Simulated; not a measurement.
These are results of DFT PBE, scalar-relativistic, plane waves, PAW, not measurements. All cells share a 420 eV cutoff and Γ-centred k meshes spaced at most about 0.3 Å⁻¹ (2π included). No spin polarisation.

Temperature and zero-point effects are left out.

Compare these two cells of YbHfGeBr2, each relaxed at this level.

A.

```
CELL_PARAMETERS angstrom
3.95686 0.00000 0.00000
-1.97843 3.42674 0.00000
0.00000 0.00000 10.82252
ATOMIC_POSITIONS crystal
Yb 0.00000 0.00000 0.45014
Hf 0.33333 0.66667 0.74191
Ge 0.66667 0.33333 0.61840
Br 0.66667 0.33333 0.28256
Br 0.00000 0.00000 0.90699
```

B.

```
CELL_PARAMETERS angstrom
4.12558 0.00000 0.00000
-2.06279 3.57286 0.00000
0.00000 0.00000 11.22102
ATOMIC_POSITIONS crystal
Yb 0.00000 0.00000 0.68148
Hf 0.00000 0.00000 0.97436
Ge 0.66667 0.33333 0.86225
Br 0.00000 0.00000 0.19527
Br 0.33333 0.66667 0.53640
```

Problem. Which would you expect to be lower, and how large is the difference?

Solution. A is lower, by 132 meV/atom. A has space group P3m1 (No. 156), 29.3 Å³/atom and a gap of 0.22 eV on its mesh; B has space group P3m1 (No. 156), 33.1 Å³/atom and a gap of 0.25 eV. Counting Br or Ge atoms around Hf and Yb (for each partner element, those within 1.25 times its shortest distance or 1.15 times the sum of covalent radii, where it is the nearest in units of that sum or under 1.3), A has Yb 6, Hf 6 and B has Yb 6, Hf 4. In A, around Yb lie 3 Br at 2.92 Å, 3 Ge at 2.92 Å and 3 Hf at 3.90 Å; Hf is surrounded by 3 Ge at 2.65 Å, 3 Br at 2.90 Å and 3 Yb at 3.90 Å; around Ge lie 3 Hf at 2.65 Å and 3 Yb at 2.92 Å; around Br on its first site lie 3 Yb at 2.92 Å; 1 more site not described. In B, around Yb lie 3 Br at 2.89 Å, 3 Ge at 3.13 Å and 1 Hf at 3.29 Å; around Hf lie 1 Br at 2.48 Å, 3 Ge at 2.69 Å and 1 Yb at 3.29 Å; around Ge lie 3 Hf at 2.69 Å and 3 Yb at 3.13 Å; around Br on its first site lies 1 Hf at 2.48 Å; 1 more site not described. Both come from invented guesses.

Weakly bound directions are ill-defined at this level, which has no dispersion term (P3m1 at 29.3 Å³/atom, P3m1 at 33.1 Å³/atom), and this can change margins and order among such cells. These runs have no spin–orbit coupling, which can matter for Hf. Kohn–Sham gaps at this level usually fall short of measured ones. The 4f shell of Yb is treated without a Hubbard U. Cells relaxed within their symmetry can be saddle points.
